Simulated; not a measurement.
Al₄Sb₃P as one 8-atom ordering (P-4m2) on the zincblende lattice at its r2SCAN geometry, run in a plane-wave code at 3 levels of theory. Values at 0 K without nuclear motion; no magnetic order is allowed, and the phase may be a hypothetical one.

The PBE+SOC input:
```yaml
crystal:
  lattice:
    - [4.2444851584, 0.0, 0.0]
    - [0.0, 4.2444851584, 0.0]
    - [0.0, 0.0, 11.9822348337]
  atoms:
    - { symbol: P, position: [0.0, 0.0, 0.0] }
    - { symbol: Al, position: [0.0, 0.5, 0.8954171168] }
    - { symbol: Sb, position: [0.5, 0.5, 0.7638011335] }
    - { symbol: Al, position: [0.5, 0.0, 0.6321587551] }
    - { symbol: Sb, position: [0.0, 0.0, 0.5] }
    - { symbol: Al, position: [0.0, 0.5, 0.3678412449] }
    - { symbol: Sb, position: [0.5, 0.5, 0.2361988665] }
    - { symbol: Al, position: [0.5, 0.0, 0.1045828832] }
kpoints:
  mp_grid: { grid: [6, 6, 2] }
  band_path:
    path:
      - [0.0, 0.0, 0.0]
      - [0.0, 0.5, 0.0]
      - [0.5, 0.5, 0.0]
      - [0.0, 0.0, 0.5]
      - [0.0, 0.5, 0.5]
      - [0.5, 0.5, 0.5]
    npoints: 1
hamiltonian:
  xc: pbe
scf:
  occupations: { method: fermi_dirac, width: 0.02 }
  n_extra_bands: 12
magnetization:
  noncollinear: true
  spin_orbit: true
output:
  forces: true
  stress: true
  eigenvalues: true
  write_density: true
  write_potential: true
  elf: true
  volumetric_format: npy
```

Main results, then, where recorded, the levels near the gap in eV from the Fermi energy (columns number the bands from 0), one row a point of the path (Γ, X, M, Z, R, A):
```
Crystal: 8 atoms, lattice volume = 215.868 Å³
Symmetry: 8 space group operations + 8 with time reversal
Magnetic group: BNS 115.284 (UNI 944)
```
```
Basis set: ecut = 420 eV, 4225 PW (Γ)
k-points: 20 of 72
SCF 1 converged in 9 iterations: F = -22368.252049 eV  dr2 = 2.05e-8
Free energy (F): -22368.252049 eV
Fermi energy:    6.567848 eV
--- Forces (eV/Å), atoms counted from 1 ---
  atom   1  P       0.00000      0.00000      0.00000
  atom   2  Al      0.00000      0.00000      0.06386
  atom   3  Sb      0.00000      0.00000    -0.00152
  atom   4  Al      0.00000      0.00000    -0.00051
  atom   5  Sb      0.00000      0.00000      0.00000
  atom   6  Al      0.00000      0.00000      0.00051
  atom   7  Sb      0.00000      0.00000      0.00152
  atom   8  Al      0.00000      0.00000    -0.06386
--- Stress (GPa, compression-positive) ---
        1.229070       0.000000       0.000000
        0.000000       1.229070       0.000000
        0.000000       0.000000       1.213127
  P = ⅓ Tr σ = 1.2238 GPa (12.238 kbar)
```
```tsv
band_54	band_55	band_56	band_57	band_58	band_59	band_60	band_61	band_62	band_63	band_64	band_65	band_66	band_67
-1.524	-1.524	-0.975	-0.975	-0.468	-0.468	-0.322	-0.322	0.322	0.322	0.653	0.653	1.247	1.247
-1.547	-1.547	-1.264	-1.264	-1.140	-1.140	-1.082	-1.082	0.528	0.528	1.157	1.157	1.976	1.976
-2.912	-2.912	-2.908	-2.908	-2.696	-2.696	-2.583	-2.583	0.481	0.481	0.853	0.853	1.018	1.018
-1.359	-1.359	-1.078	-1.078	-1.035	-1.035	-0.678	-0.678	0.575	0.575	0.599	0.599	1.444	1.444
-2.396	-2.396	-1.230	-1.230	-1.181	-1.181	-1.159	-1.159	1.016	1.016	1.882	1.882	1.950	1.950
-3.196	-3.196	-3.054	-3.054	-2.974	-2.974	-2.895	-2.895	1.379	1.379	1.592	1.592	1.671	1.671
```

PBE+SOC gives a direct gap of 0.64 eV at Γ.

**Question.** Another run on the same cell gave
```
Basis set: ecut = 500 eV, 5435 PW (Γ)
k-points: 20 of 72
SCF 1 converged in 7 iterations: F = -22420.849840 eV  dr2 = 2.31e-8
Free energy (F): -22420.849840 eV
Fermi energy:    5.906660 eV
--- Forces (eV/Å), atoms counted from 1 ---
  atom   1  P       0.00000      0.00000      0.00000
  atom   2  Al      0.00000      0.00000      0.00049
  atom   3  Sb      0.00000      0.00000    -0.00008
  atom   4  Al      0.00000      0.00000    -0.00066
  atom   5  Sb      0.00000      0.00000      0.00000
  atom   6  Al      0.00000      0.00000      0.00066
  atom   7  Sb      0.00000      0.00000      0.00008
  atom   8  Al      0.00000      0.00000    -0.00049
--- Stress (GPa, compression-positive) ---
        0.000646       0.000000       0.000000
        0.000000       0.000646       0.000000
        0.000000       0.000000      -0.000295
  P = ⅓ Tr σ = 0.0003 GPa (0.003 kbar)
```
```tsv
band_27	band_28	band_29	band_30	band_31	band_32	band_33
-1.215	-0.198	0.000	0.000	1.153	1.448	2.122
-1.067	-0.783	-0.692	-0.661	1.409	2.090	2.876
-2.441	-2.373	-2.373	-2.268	1.265	1.643	1.825
-0.742	-0.742	-0.356	-0.356	1.373	1.375	2.268
-1.979	-0.758	-0.693	-0.688	1.875	2.828	2.836
-2.762	-2.762	-2.595	-2.532	2.199	2.405	2.480
```
Which level of theory and mesh gave it?

**Answer.** It is r2SCAN, on 6×6×2; the blocks that differ from the first input, but for the band path:
```yaml
hamiltonian:
  xc: r2scan
scf:
  occupations: { method: fixed }
  n_extra_bands: 6
```
(magnetization left out)
With r2SCAN the gap is 1.15 eV and direct, at Γ. The mean stress is close to zero (0.00 GPa).

HSE06. Against the first input these blocks differ (the band path and keys that only write files left aside):
```yaml
kpoints:
  mp_grid: { grid: [4, 4, 2] }
hamiltonian:
  xc: hse06
scf:
  occupations: { method: fixed }
  n_extra_bands: 6
```
(magnetization left out)

```
Basis set: ecut = 420 eV, 4225 PW (Γ)
k-points: 12 of 32
SCF 1 stopped early in 5 iterations: F = -22360.849741 eV  dr2 = 8.10e-6
Exchange kernel: α = 0.2500, screened, ω = 0.2079 Å⁻¹, Wigner–Seitz truncation, v(0) = 1041.8007 eV·Å³, q-mesh 4×4×2
SCF 2 stopped early in 6 iterations: F = -22376.337834 eV  dr2 = 1.70e-6
hybrid outer 1: dexx = +1.700e-2 eV, tail = 6.89e-5 eV
SCF 3 converged in 5 iterations: F = -22376.337656 eV  dr2 = 6.11e-9
hybrid outer 2: dexx = +1.065e-6 eV, tail = 2.21e-8 eV, Δε = 1.14e-3 eV, ΔF = 3.87e-3 eV/Å
Free energy (F): -22376.337656 eV
Fermi energy:    5.680950 eV
--- Forces (eV/Å), atoms counted from 1 ---
  atom   1  P       0.00000      0.00000      0.00000
  atom   2  Al      0.00000      0.00000    -0.01280
  atom   3  Sb      0.00000      0.00000      0.00415
  atom   4  Al      0.00000      0.00000    -0.00473
  atom   5  Sb      0.00000      0.00000      0.00000
  atom   6  Al      0.00000      0.00000      0.00473
  atom   7  Sb      0.00000      0.00000    -0.00415
  atom   8  Al      0.00000      0.00000      0.01280
--- Stress (GPa, compression-positive) ---
        0.048809       0.000000       0.000000
        0.000000       0.048809       0.000000
        0.000000       0.000000      -0.515108
  P = ⅓ Tr σ = -0.1392 GPa (-1.392 kbar)
```
```tsv
band_27	band_28	band_29	band_30	band_31	band_32	band_33
-1.264	-0.192	0.000	0.000	1.430	1.781	2.417
-1.088	-0.814	-0.719	-0.691	1.687	2.361	3.228
-2.550	-2.474	-2.474	-2.346	1.546	1.933	2.122
-0.769	-0.769	-0.361	-0.361	1.668	1.702	2.588
-2.042	-0.790	-0.720	-0.718	2.202	3.137	3.139
-2.876	-2.876	-2.690	-2.619	2.509	2.720	2.795
```

HSE06 gives a direct gap of 1.43 eV at Γ. The mean stress is close to zero (-0.1 GPa). The stress of a hybrid is loosely converged here.

Small level splittings and stresses of the hybrids carry the error of their coarser meshes.

Totals of different functionals, or with and without spin-orbit coupling, can't be compared.

Only the levels marked +SOC include spin-orbit coupling.

The meshes of the hybrids are coarse, so their gaps aren't converged to the digits shown.

Timing: 6 timed runs behind this (inputs of 8 atoms) took 8.2 to 87 s of wall time each (median 28 s), on 4 threads of Arm Neoverse V2. Among them: r2SCAN single point, 8.2 s; PBE band structure, 9.6 s; PBE relaxation, 22 s; r2SCAN relaxation, 33 s; HSE06 single point, 87 s. Launch command: `dft run input.yaml --threads 4 --pin off --max-ram 6451MiB --backend cpu --events-out ev --progress --plain --runs-dir out`. This isn't a like-for-like benchmark. The hosts were shared with other jobs. The program was a development build.
